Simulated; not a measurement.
A plane-wave run on YFe4

Input file of the program:

```yaml
crystal:
  lattice:
    - [2.501311, 4.417224, -0.105106]
    - [-2.328867, 4.317663, -0.073421]
    - [-0.026415, -0.085929, 4.24667]
  atoms:
    - { symbol: Fe, position: [0.477484, 0.517732, 0.531699] }
    - { symbol: Fe, position: [0.488995, 0.98966, 0.516695] }
    - { symbol: Fe, position: [0.000494, 0.524792, 0.521505] }
    - { symbol: "Y", position: [0.007619, 0.014243, 0.979434] }
    - { symbol: Fe, position: [0.334008, 0.350796, 0.009492] }
kpoints:
  mp_grid: { grid: [4, 4, 4], shift: [0.5, 0.5, 0.5] }
magnetization:
  spin_polarized: false
scf:
  occupations: { method: fermi_dirac }
  lower_state_search: "off"
  max_iter: 200
hamiltonian:
  pseudopotentials: { kind: paw }
  xc: r2scan
basis:
  ecutwfc: 500
  fft_grid_basis: typed
output:
  forces: true
  stress: true
  eigenvalues: true
  bader: true
  populations: true
  elf: true
  write_potential: true
  volumetric_format: npy
  dos:
    e_range: [-12, 8]
    de: 0.05
    projected: { site_lists: { Fe: [Fe], "Y": ["Y"] } }
checkpoint:
  read: saved_state
```

The saved state is an earlier solution for the same cell, perhaps on another mesh. 

Output (shortened):

```
Pseudopotentials: kind: paw
Pseudopotential: Fe, paw, valence charge 16, recommended cutoff 500 eV (meta_gga), Fe.paw
Pseudopotential: Y, paw, valence charge 11, recommended cutoff 500 eV (meta_gga), Y.paw
Functional definition: r2SCAN
  exchange = r2scan_x(k0 = k0, k1 = k1, a1 = a1)
  correlation = r2scan_c
Crystal: 5 atoms, lattice volume = 89.509 Å³
Basis set: ecut = 500 eV, 2275 PW (Γ), exchange–correlation on 160×144×128 points (64 copies of the dense FFT grid, shifted against one another)
Bands: 45, of which v1, the nominal top of the filled ones, is band 38 counted from 1 (37 counted from 0)
Symmetry: 1 space group operations
Space group: P1 (ITA 1), of the structure as read, at distance tolerance 4.5e-5 Å
k-points: 32 of 64 (time reversal used)
Initial density: read from a saved state, or passed on in memory by an earlier SCF of this step, an earlier step, the calling program or the single point that the run made first
Functional: x = r2scan, c = r2scan; τ floored in thin density (d = 2e-4 eV/Å³)
SCF iter   1: F=-21797.4801 eV  Δρ=3.10e-3  dr2=2.98e-3  dr2_τ=1.41e-2
SCF iter   2: F=-21797.4437 eV  Δρ=6.71e-3  dr2=4.43e-2  dr2_τ=8.67e-4  recentre
SCF iter   3: F=-21797.4793 eV  Δρ=3.22e-3  dr2=6.42e-3  dr2_τ=8.52e-4
SCF iter   4: F=-21797.4850 eV  Δρ=1.75e-3  dr2=3.40e-4  dr2_τ=4.92e-4
SCF iter   5: F=-21797.4837 eV  Δρ=1.62e-3  dr2=1.71e-3  dr2_τ=1.80e-4  recentre
SCF iter   6: F=-21797.4851 eV  Δρ=1.33e-3  dr2=2.05e-4  dr2_τ=2.84e-4
SCF iter   7: F=-21797.4852 eV  Δρ=4.21e-4  dr2=6.29e-5  dr2_τ=2.39e-5
SCF iter   8: F=-21797.4852 eV  Δρ=2.64e-4  dr2=4.98e-5  dr2_τ=2.72e-6
SCF iter   9: F=-21797.4852 eV  Δρ=1.86e-4  dr2=1.19e-5  dr2_τ=2.70e-6
SCF iter  10: F=-21797.4852 eV  Δρ=7.94e-5  dr2=5.19e-6  dr2_τ=2.35e-7
SCF iter  11: F=-21797.4852 eV  Δρ=3.29e-5  dr2=9.84e-7  dr2_τ=2.23e-8
SCF iter  12: F=-21797.4852 eV  Δρ=9.69e-6  dr2=6.13e-8  dr2_τ=1.30e-9
Free energy (F): -21797.4852 eV
Harris-Foulkes:  -21797.4852 eV  (|F-HF|=7.02e-9)
Internal energy: -21797.1484 eV  (E = F + TS)
E sigma→0 (E₀):  -21797.3168 eV
Entropy (-TS):   -0.3369 eV (-67.373 meV/atom)
Fermi energy:    11.8757 eV
--- Per-component energies (eV) ---
  E_band       = -1422.1626
  E_kinetic    = 1703.8547
  E_local      = -12195.1669  (includes V_loc(G=0)·N_el)
  E_nonlocal   = 928.7558
  E_hartree    = 5147.8160
  E_xc         = -615.0588
  E_vxc        = -886.8375  (∫ρ·V_xc dr)
  E_paw        = -8350.1999  (= ΣΔE_a)
  E_vpaw       = -1329.2310  (= ΣTr[D̂ρ^β])
  E_aug_tail   = 0.0011  (compensation charges beyond the density's cutoff)
  E_vtau       = 60.8502  (kinetic-family band-sum trace: ∫τ·v_τ [+ j·A + Jᵃ·Aᵃ] dr)
  E_ewald      = -8415.8384
  E_core_change = -1.3119  (= ΣΔE_core)
  E_smearing   = -0.3369  (= −TS)
--- Forces (eV/Å), atoms counted from 1 ---
  atom   1  Fe    -0.3172    -0.0916    -0.5451
  atom   2  Fe     0.3782     0.1590    -0.0090
  atom   3  Fe     0.2096     0.2040    -0.0031
  atom   4  Y     -0.4182     0.0479     0.4234
  atom   5  Fe     0.1477    -0.3194     0.1339
--- Stress (GPa, compression-positive) ---
      -18.5586      -0.7454      -0.3125
       -0.7454     -19.8853       1.0055
       -0.3125       1.0055     -25.3644
  P = ⅓ Tr σ = -21.2694 GPa (-212.694 kbar)
--- Löwdin populations: 5 sites ---
  site symbol       q [e]
     0     Fe     15.8710
     1     Fe     15.8675
     2     Fe     15.8577
     3      Y     10.7779
     4     Fe     15.8738
  spilling = 0.0100 (of n_electrons = 75.0000)
```

Origin: a cell with a point defect, so it need not be a known compound. Caveats: no spin polarisation, so a magnetic state may lie lower; the k mesh is coarse if the cell is a metal; atoms or cell far from equilibrium.

Cost: the run behind this (5 atoms in its input) took 57 s on 2 threads (processor not recorded). The program was a development build.
